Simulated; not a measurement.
**Be3Se4 (Pmn2_1) at 2 levels of theory**

One geometry, relaxed with PBE; plane waves with PAW potentials, scalar-relativistic. No spin polarisation. Gaps are the least over mesh and band path; pressure is positive in compression.

Space group Pmn2_1 (No. 31). a = 7.089 Å, b = 6.764 Å, c = 6.379 Å, α = 90.00°, β = 90.00°, γ = 90.00°
```tsv
atom	site	symmetry	x	y	z
Be	2a	m..	0.0000	0.1451	0.5400
Be	4b	1	0.7476	0.3259	0.9955
Se	2a	m..	0.0000	0.8478	0.4206
Se	4b	1	0.8264	0.3721	0.3482
Se	2a	m..	0.5000	0.8076	0.3721
```

| level | cutoff (eV) | k mesh | gap (eV) | pressure (GPa) |
| --- | --- | --- | --- | --- |
| PBE | 420 | 4×4×4 | 1.13 | 0.0 |

Task: What comes out on the same cell with r2SCAN?

Result:
```tsv
level	cutoff (eV)	k mesh	gap (eV)	pressure (GPa)
r2SCAN	500	4×4×4	1.31	-0.8
```

The structure comes from a proposed guess; another structure or a mixture of phases may lie lower.

Cost: 4 of the runs behind this (inputs of 14 atoms) needed 96 s to 6.3 min of wall time each, on one thread of Intel Xeon 6975P-C (Granite Rapids). The hosts were shared, so the times are rough. The program was a development build.
